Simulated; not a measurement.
The cell is a 12-atom cell of HfGe3O8 built on monoclinic HfO2 (relaxed group P2); cell and atoms were relaxed with r2SCAN. Space group P2 (No. 3), monoclinic; conventional cell a = 4.530 Å, b = 5.354 Å, c = 4.890 Å, β = 92.8°, 9.87 Å³ an atom. Hf has 6 O at 2.01–2.18 Å; Ge has 6 O at 1.83–1.98 Å; Ge has 6 O at 1.90–1.97 Å; Ge has 6 O at 1.83–1.99 Å; O has 2 Ge at 1.83–1.91 Å and 1 Hf at 2.01 Å; O has 2 Ge at 1.87–1.97 Å and 1 Hf at 2.04 Å; O has 3 Ge at 1.91–1.99 Å; O has 2 Ge at 1.83–1.90 Å and 1 Hf at 2.18 Å.

```cif
data_structure
_symmetry_space_group_name_H-M 'P2'
_symmetry_Int_Tables_number 3
_cell_length_a 4.5301
_cell_length_b 5.3543
_cell_length_c 4.8904
_cell_angle_alpha 90.000
_cell_angle_beta 92.804
_cell_angle_gamma 90.000
_cell_volume 118.48
loop_
_atom_site_label
_atom_site_type_symbol
_atom_site_symmetry_multiplicity
_atom_site_Wyckoff_symbol
_atom_site_fract_x
_atom_site_fract_y
_atom_site_fract_z
_atom_site_occupancy
Hf1 Hf 1 b 0.00000 0.30670 0.50000 1
Ge1 Ge 1 c 0.50000 0.15841 0.00000 1
Ge2 Ge 1 a 0.00000 0.66986 0.00000 1
Ge3 Ge 1 d 0.50000 0.83226 0.50000 1
O1 O 2 e 0.30253 0.10304 0.31201 1
O2 O 2 e 0.76445 0.39688 0.14818 1
O3 O 2 e 0.74762 0.89573 0.18233 1
O4 O 2 e 0.23371 0.62075 0.32816 1
```

The questions ask for values computed with a plane-wave code on this geometry. No magnetic order. The prototype was imposed, so other structures may be more stable.

Given (6×6×6 mesh): With r2SCAN the valence top lies at k = (0.083, 0.229, 0) and the conduction bottom at Γ, 3.44 eV higher; the smallest vertical gap, at Γ, is 3.45 eV. Least and direct gap differ so little that the kind isn't settled.

(1) How does the gap change from r2SCAN to PBE+SOC (6×6×6)?

(2) How does the gap change from r2SCAN to HSE06 (4×4×4)?

(3) Estimate the gap with PBE0 on 4×4×4.

(4) What are ε∞ and the Born charges with r2SCAN?

(5) What do these levels agree on?

Answers

(1) With PBE+SOC the valence top lies at k = (0.083, 0.229, 0) and the conduction bottom at Γ, 2.77 eV higher; the smallest vertical gap, at Γ, is 2.78 eV. Least and direct gap differ so little that the kind isn't settled. The gap differs by -0.67 eV from r2SCAN's.

(2) HSE06 gives an indirect gap of 4.589 eV, from k = (0.083, 0.229, 0) to Γ; the least direct gap is 4.591 eV at Γ. Least and direct gap differ so little that the kind isn't settled. The gap differs by +1.15 eV from r2SCAN's.

(3) With PBE0 the valence top lies at k = (0.083, 0.229, 0) and the conduction bottom at Γ, 5.323 eV higher; the smallest vertical gap, at Γ, is 5.324 eV. Least and direct gap differ so little that the kind isn't settled. The gap differs by +1.88 eV from r2SCAN's.

(4) ε∞: a tensor with principal values 4.21, 4.24, 4.45. Born charges, averaged over directions: Hf +5.19, Ge +4.31 to +4.37, O -2.34 to -2.23 e. The program notes that the ground state's band table doesn't vouch for all the bands that the response reads.

(5) Direct and least gap lie within 0.04 eV at some levels, so the kind of gap isn't settled.

Only the levels marked +SOC include spin-orbit coupling.

Where an edge lies off the special points, it is a point of the mesh or the k point where a search put PBE's edge or least direct gap, reused for the other functionals, whose own edges may lie a little apart.

Coordinates of k points refer to the reciprocal vectors of the primitive cell of the runs.

The meshes of the hybrids are coarse, so their gaps aren't converged to the digits shown.

PBE's own run along the path (2.78 eV) came before the search for the edges and missed one, so it isn't listed.

Timing: 8 timed runs behind this (inputs of 12 atoms) took 13 s to 2.7 min of wall time each (median 68 s), on one NVIDIA H100 GPU, with 2 threads of AMD EPYC 7R13 (Zen 3). Of these: r2SCAN single point, 13 s; PBE band structure, 19 s; r2SCAN relaxation, 28 s; HSE06 single point, 1.8 min; PBE relaxation, 2.4 min; PBE0 single point, 2.7 min. This isn't a like-for-like benchmark. The hosts were shared, and the program was a development build.
